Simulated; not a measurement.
Ionic part of the dielectric constant of LiBr, mode by mode

The calculation used DFT PBE, scalar-relativistic, plane waves, PAW. Plane waves to 420 eV; Γ-centred k mesh 6×6×4; fixed occupations. No spin polarisation. Phonons by linear response, acoustic sum rule imposed.

Space group P3_221 (No. 154), trigonal, a = 6.742 Å, c = 7.949 Å. Around Li lie 4 Br at 2.51–2.60 Å and 2 Li at 3.17–3.30 Å; around Br lie 4 Li at 2.51–2.60 Å.

The cell was found from a structure generator's guess, not taken from experiment.

The primitive cell has V = 312.89 Å³ and ε∞,zz = 2.746. Each polar mode adds Δε = (4.92064×10⁷/V)·S/ν² along z, with S its oscillator strength in e²/amu, ν in cm⁻¹ and V in Å³.

**Question.** From these modes, find each Δε and ε0,zz.
```json
{"ν (cm⁻¹)": "80.15", "S_zz (e²/amu)": "0.0061"}
{"ν (cm⁻¹)": "213.85", "S_zz (e²/amu)": "0.2778"}
{"ν (cm⁻¹)": "248.59", "S_zz (e²/amu)": "0.7001"}
{"ν (cm⁻¹)": "294.51", "S_zz (e²/amu)": "0.03217"}
```

**Answer.**
| ν (cm⁻¹) | Δε |
| --- | --- |
| 80.15 | 0.15 |
| 213.85 | 0.96 |
| 248.59 | 1.78 |
| 294.51 | 0.06 |

The sum is 2.95, so ε0,zz = 5.70; the run's tensor has 5.69.

**Question.** Where do the longitudinal modes lie for a wave vector along z?

**Answer.** At 81.16, 222.36, 291.73, 343.16 cm⁻¹. The Lyddane–Sachs–Teller product Π(ν_LO/ν_TO)² = 2.07 agrees with ε0/ε∞ = 2.07.

Cost: the PBE phonon run behind this took 17 min on one thread of Intel Xeon Platinum 8488C (Sapphire Rapids), with a peak memory of 2 GiB. Command: `dft run input.yaml --threads 1 --pin off --max-ram 2560MiB --backend cpu --events-out ev --progress --plain --runs-dir out`. The host was shared, and the program was a development build.
